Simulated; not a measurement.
Input and steps of a relaxation of cell and atoms on MoS2 in the borrowed MgF2 type (No. 58) (PBEsol). It starts from a supercell of the PBEsol minimum, slightly strained and with each coordinate displaced at random by about 0.15 Å.

```yaml
crystal:
  lattice:
    - [5.197580594, 0.0472365941, 0.0505387865]
    - [0.0543915849, 5.9362149662, 0.045835499]
    - [0.0606874419, 0.0477994444, 6.2672331907]
  atoms:
    - { symbol: Mo, position: [0.4519060199, 0.4857003065, 0.2561734716] }
    - { symbol: Mo, position: [-0.0031609792, 0.0199054659, -0.0446696814] }
    - { symbol: S, position: [0.6380687523, 0.1381572365, 0.235310537] }
    - { symbol: S, position: [0.3117827823, 0.8335344082, 0.2735226683] }
    - { symbol: S, position: [0.2215954111, 0.3481769976, 0.0223189095] }
    - { symbol: S, position: [0.8385905178, 0.6362297104, -0.0069067774] }
    - { symbol: Mo, position: [0.5240576513, 0.5066916363, 0.7383407588] }
    - { symbol: Mo, position: [0.0527478037, -0.0217776631, 0.5109508087] }
    - { symbol: S, position: [0.7108576172, 0.1160625545, 0.7171222056] }
    - { symbol: S, position: [0.3218145689, 0.8401493596, 0.8058592575] }
    - { symbol: S, position: [0.1493424079, 0.3331349808, 0.5296524734] }
    - { symbol: S, position: [0.7929904685, 0.6114219132, 0.481186849] }
kpoints:
  mp_grid: { grid: [4, 4, 4] }
hamiltonian:
  xc: pbesol
scf:
  occupations: { method: fermi_dirac, width: 0.05 }
relax:
  f_tol: 0.01
  cell: {}
  max_steps: 120
output:
  write_density: true
  write_potential: true
  elf: true
  volumetric_format: npy
```

The trajectory has 9 recorded frames, each with fractional positions and then forces in eV/Å along x, y and z. The last, and any step after a large change of cell, is solved on a basis re-selected at its cell; pressure is positive in compression.

Step 1: energy 0.0 meV/atom from step 1, largest force component 4.493 eV/Å, pressure +8.80 GPa; a = 5.198 Å, b = 5.937 Å, c = 6.268 Å, α = 89.12°, β = 88.88°, γ = 88.95°
```
Mo 0.4519 0.4857 0.2562     4.493   0.200   2.729
Mo 0.9968 0.0199 0.9553    -0.405  -1.296   3.316
S  0.6381 0.1382 0.2353     2.772  -2.061  -0.330
S  0.3118 0.8335 0.2735     0.299   1.803  -1.431
S  0.2216 0.3482 0.0223    -3.380  -1.340  -3.308
S  0.8386 0.6362 0.9931    -1.551  -0.310  -0.351
Mo 0.5241 0.5067 0.7383    -1.181  -1.387   1.482
Mo 0.0527 0.9782 0.5110    -3.742  -0.716   1.872
S  0.7109 0.1161 0.7171    -2.043   1.404   0.280
S  0.3218 0.8401 0.8059     0.771   0.334  -2.999
S  0.1493 0.3331 0.5297     2.759   2.400  -1.275
S  0.7930 0.6114 0.4812     1.208   0.970   0.016
```

Step 2: energy -296.1 meV/atom from step 1, largest force component 1.458 eV/Å, pressure -0.86 GPa; a = 5.227 Å, b = 5.961 Å, c = 6.313 Å, α = 89.52°, β = 89.70°, γ = 89.38°
```
Mo 0.4850 0.4833 0.2564     1.101   0.348   0.398
Mo 0.9924 0.0020 0.9709     0.314  -0.570   1.217
S  0.6728 0.1233 0.2339     1.080  -0.524   0.615
S  0.3109 0.8427 0.2737    -0.048   0.395  -0.917
S  0.2031 0.3447 0.0141    -0.807  -0.056  -1.044
S  0.8170 0.6296 0.9916    -0.584  -0.270   0.418
Mo 0.5123 0.5018 0.7437    -0.640  -1.226   0.223
Mo 0.0229 0.9861 0.5150    -1.458  -0.248   0.474
S  0.6964 0.1270 0.7329    -0.600   0.485   0.411
S  0.3177 0.8459 0.7788    -0.047   0.435  -1.404
S  0.1764 0.3449 0.5117     0.955   0.551  -0.327
S  0.8037 0.6160 0.4960     0.734   0.681  -0.064
```

Step 3: energy -360.2 meV/atom from step 1, largest force component 0.249 eV/Å, pressure +1.92 GPa; a = 5.252 Å, b = 5.975 Å, c = 6.043 Å, α = 90.07°, β = 89.92°, γ = 89.91°
```
Mo 0.4999 0.4876 0.2522     0.055  -0.065   0.046
Mo 0.0017 0.9878 0.9990    -0.062  -0.053   0.134
S  0.6887 0.1281 0.2523    -0.033  -0.184  -0.007
S  0.3112 0.8452 0.2534     0.104   0.192  -0.098
S  0.1917 0.3434 0.0017    -0.134   0.249  -0.046
S  0.8105 0.6282 0.0009     0.146  -0.136   0.004
Mo 0.5015 0.4881 0.7486    -0.056  -0.056   0.124
Mo 0.0014 0.9871 0.5032    -0.036   0.052  -0.029
S  0.6917 0.1308 0.7518    -0.181  -0.211   0.005
S  0.3139 0.8465 0.7534     0.060   0.174  -0.118
S  0.1869 0.3457 0.5020     0.000   0.217  -0.031
S  0.8115 0.6290 0.5006     0.138  -0.179   0.015
```

Step 4: energy -365.7 meV/atom from step 1, largest force component 0.278 eV/Å, pressure +1.03 GPa; a = 5.107 Å, b = 5.891 Å, c = 6.325 Å, α = 89.93°, β = 90.09°, γ = 90.03°
```
Mo 0.5012 0.4873 0.2521    -0.031   0.011  -0.062
Mo 0.0010 0.9878 0.0003     0.014  -0.056   0.054
S  0.6879 0.1200 0.2510    -0.136   0.217   0.002
S  0.3144 0.8551 0.2518     0.106  -0.226  -0.005
S  0.1867 0.3549 0.0013    -0.092  -0.212   0.021
S  0.8144 0.6195 0.0020     0.131   0.241  -0.007
Mo 0.5010 0.4870 0.7521    -0.014   0.025  -0.037
Mo 0.0008 0.9878 0.5019     0.025  -0.060   0.035
S  0.6871 0.1196 0.7511    -0.130   0.232  -0.008
S  0.3145 0.8546 0.7516     0.113  -0.217   0.007
S  0.1878 0.3546 0.5014    -0.152  -0.235   0.008
S  0.8139 0.6192 0.5022     0.167   0.278  -0.007
```

Step 5: energy -373.1 meV/atom from step 1, largest force component 0.027 eV/Å, pressure -0.19 GPa; a = 5.174 Å, b = 5.963 Å, c = 6.185 Å, α = 89.99°, β = 89.99°, γ = 90.00°
```
Mo 0.5010 0.4872 0.2516    -0.004   0.000   0.010
Mo 0.0010 0.9873 0.0019    -0.013   0.001  -0.015
S  0.6858 0.1237 0.2517    -0.004   0.016  -0.006
S  0.3159 0.8510 0.2516     0.008  -0.020   0.002
S  0.1857 0.3510 0.0016     0.003  -0.018  -0.006
S  0.8159 0.6235 0.0016     0.007   0.022  -0.008
Mo 0.5009 0.4872 0.7512    -0.002   0.005   0.017
Mo 0.0010 0.9873 0.5014    -0.009   0.001  -0.004
S  0.6858 0.1235 0.7516     0.003   0.019   0.001
S  0.3159 0.8512 0.7516     0.006  -0.027   0.002
S  0.1857 0.3509 0.5015     0.002  -0.012   0.005
S  0.8159 0.6236 0.5015     0.004   0.012   0.002
```

Step 6: energy -373.3 meV/atom from step 1, largest force component 0.011 eV/Å, pressure +0.04 GPa; a = 5.162 Å, b = 5.951 Å, c = 6.210 Å, α = 90.00°, β = 90.00°, γ = 90.00°
```
Mo 0.5009 0.4873 0.2517     0.000   0.000  -0.002
Mo 0.0009 0.9873 0.0015    -0.001   0.000   0.001
S  0.6863 0.1237 0.2516    -0.010  -0.004   0.000
S  0.3154 0.8509 0.2516     0.010   0.004   0.001
S  0.1863 0.3509 0.0016    -0.010   0.004   0.000
S  0.8154 0.6237 0.0016     0.011  -0.003   0.000
Mo 0.5009 0.4873 0.7515     0.000   0.001   0.003
Mo 0.0009 0.9873 0.5016     0.000   0.000   0.000
S  0.6863 0.1237 0.7516    -0.010  -0.004  -0.001
S  0.3155 0.8509 0.7516     0.010   0.003   0.000
S  0.1863 0.3509 0.5016    -0.010   0.004   0.000
S  0.8155 0.6237 0.5016     0.010  -0.004   0.000
```

Step 7: energy -373.3 meV/atom from step 1, largest force component 0.003 eV/Å, pressure -0.03 GPa; a = 5.167 Å, b = 5.948 Å, c = 6.208 Å, α = 90.00°, β = 90.00°, γ = 90.00°
```
Mo 0.5009 0.4873 0.2516     0.000   0.000   0.000
Mo 0.0009 0.9873 0.0016     0.001  -0.001   0.000
S  0.6861 0.1235 0.2516     0.002   0.002   0.000
S  0.3157 0.8511 0.2516    -0.002  -0.002   0.000
S  0.1861 0.3510 0.0016     0.002  -0.001   0.000
S  0.8157 0.6235 0.0016    -0.002   0.002   0.000
Mo 0.5009 0.4873 0.7516     0.000   0.000  -0.001
Mo 0.0009 0.9873 0.5016     0.001   0.000   0.000
S  0.6861 0.1235 0.7516     0.002   0.002   0.000
S  0.3157 0.8511 0.7516    -0.003  -0.002   0.000
S  0.1861 0.3511 0.5016     0.002  -0.002   0.000
S  0.8157 0.6235 0.5016    -0.003   0.002   0.000
```

Step 8: energy -373.3 meV/atom from step 1, largest force component 0.001 eV/Å, pressure -0.01 GPa; a = 5.164 Å, b = 5.950 Å, c = 6.208 Å, α = 90.00°, β = 90.00°, γ = 90.00°
```
Mo 0.5009 0.4873 0.2516     0.000   0.000   0.000
Mo 0.0009 0.9873 0.0016     0.000   0.000   0.000
S  0.6861 0.1236 0.2516    -0.001   0.000   0.000
S  0.3157 0.8510 0.2516     0.001   0.000   0.000
S  0.1861 0.3510 0.0016    -0.001   0.000   0.000
S  0.8157 0.6236 0.0016     0.001   0.000   0.000
Mo 0.5009 0.4873 0.7516     0.000   0.000   0.000
Mo 0.0009 0.9873 0.5016     0.000   0.000   0.000
S  0.6861 0.1236 0.7516     0.000   0.000   0.000
S  0.3157 0.8510 0.7516     0.001   0.000   0.000
S  0.1861 0.3510 0.5016     0.000   0.000   0.000
S  0.8157 0.6236 0.5016     0.001   0.000   0.000
```

Step 9: energy -373.3 meV/atom from step 1, largest force component 0.001 eV/Å, pressure -0.01 GPa; a = 5.164 Å, b = 5.950 Å, c = 6.208 Å, α = 90.00°, β = 90.00°, γ = 90.00°
```
Mo 0.5009 0.4873 0.2516     0.000   0.000   0.000
Mo 0.0009 0.9873 0.0016     0.000   0.000   0.000
S  0.6861 0.1236 0.2516    -0.001   0.000   0.000
S  0.3157 0.8510 0.2516     0.001   0.000   0.000
S  0.1861 0.3510 0.0016    -0.001   0.000   0.000
S  0.8157 0.6236 0.0016     0.001   0.000   0.000
Mo 0.5009 0.4873 0.7516     0.000   0.000   0.000
Mo 0.0009 0.9873 0.5016     0.000   0.000   0.000
S  0.6861 0.1236 0.7516    -0.001   0.000   0.000
S  0.3157 0.8510 0.7516     0.001   0.000   0.000
S  0.1861 0.3510 0.5016     0.000   0.000   0.000
S  0.8157 0.6236 0.5016     0.001   0.000   0.000
```

The walk took 8 steps and changed the volume by -1.3 %. The last SCF, on a fresh basis, lies 373 meV an atom below the first. At the end: it is orthorhombic, Pnnm (No. 58); conventional cell a = 5.164 Å, b = 5.950 Å, c = 3.104 Å, 15.90 Å³ an atom. Mo is surrounded by 6 S at 2.37–2.39 Å; S is surrounded by 3 Mo at 2.37–2.39 Å and 1 S at 2.51 Å.

It took 45 s on 1 × NVIDIA H100 80GB HBM3 with 2 threads of AMD EPYC 7R13 Processor (Zen 3), on a shared host, load about 1.3 per core; peak host memory 1.1 GiB.

Simulation only: spin-unpolarised, and no claim that this is the phase found in nature.

Overlapping bands make a metal at that level, for which these meshes are coarse; small forces, stresses and energy differences are uncertain. A small overlap in a semilocal functional can be an artefact that a hybrid or GW lifts.
